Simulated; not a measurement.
**Structure optimisation: rhodium, omega (AlB2-type)**

Method: DFT, revPBE, plane waves (420 eV) with PAW, scalar-relativistic. The PAW files were generated under PBE, with cores re-solved for the functional.

k-point mesh 9×9×12, Fermi-Dirac smearing 0.1 eV, no spin polarisation. Cell and atoms relax.

Starting structure:

```yaml
crystal:
  lattice:
    - [4.2673781655, 0.0, 0.0]
    - [-2.1336890828, 3.6956578989, 0.0]
    - [0.0, 0.0, 2.6159028155]
  atoms:
    - { symbol: Rh, position: [0.0, 0.0, 0.0] }
    - { symbol: Rh, position: [0.3333333333, 0.6666666667, 0.5] }
    - { symbol: Rh, position: [0.6666666667, 0.3333333333, 0.5] }
hamiltonian:
  xc: revpbe
  pseudopotentials:
    kind: paw
    paw:
      Rh: "pseudopotentials/Rh.paw"
basis:
  ecutwfc: 420
  fft_grid_basis: typed
kpoints:
  mp_grid: { grid: [9, 9, 12], shift: [0, 0, 0] }
magnetization:
  spin_polarized: false
scf:
  occupations: { method: fermi_dirac, width: 0.1 }
relax:
  max_steps: 60
  f_tol: 0.01
  cell: {}
```

Task: The pressure at the start is 17.1 GPa. By how much does the volume change?

Result: From 13.75 to 14.67 Å³ per atom, 6.7 %. The final cell has a = 4.358 Å, c = 2.675 Å (c/a = 0.614).

Task: How much energy does the relaxation gain?

Result: 45.7 meV per atom.

Run time: the revPBE relaxation behind this (3 atoms in its input) needed 7 s (wall time) on 2 threads of Intel Xeon 6975P-C (Granite Rapids). The host was shared, and the program was a development build.
